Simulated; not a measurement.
# Zn$_{4}$S$_{3}$O (I-42m) at 2 levels of theory

One geometry, relaxed with PBE; plane waves with PAW potentials, scalar-relativistic. No spin polarisation. Gaps are the least over mesh and band path; pressure is positive in compression.

```
CELL_PARAMETERS angstrom
-2.62258 2.62258 5.19954
2.62258 -2.62258 5.19954
2.62258 2.62258 -5.19954
ATOMIC_POSITIONS crystal
Zn 0.66159 0.66159 0.55284
Zn 0.89124 0.33841 0.00000
Zn 0.10876 0.10876 0.44716
Zn 0.33841 0.89124 0.00000
S 0.25000 0.75000 0.50000
S 0.50000 0.50000 0.00000
S 0.75000 0.25000 0.50000
O 0.00000 0.00000 0.00000
```

```tsv
level	cutoff (eV)	k mesh	gap (eV)	pressure (GPa)
PBE	420	8×8×8	1.34	0.0
```

Question: What comes out on the same cell with r2SCAN?

Answer:
| level | cutoff (eV) | k mesh | gap (eV) | pressure (GPa) |
| --- | --- | --- | --- | --- |
| r2SCAN | 500 | 8×8×8 | 1.82 | -2.8 |

The cell was found from a structure generator's guess, not taken from experiment.

Cost: 3 of the runs behind this (inputs of 8 atoms) needed 55 s to 5.3 min of wall time each, on one thread of Intel Xeon Platinum 8488C (Sapphire Rapids). The hosts were shared, and the program was a development build.
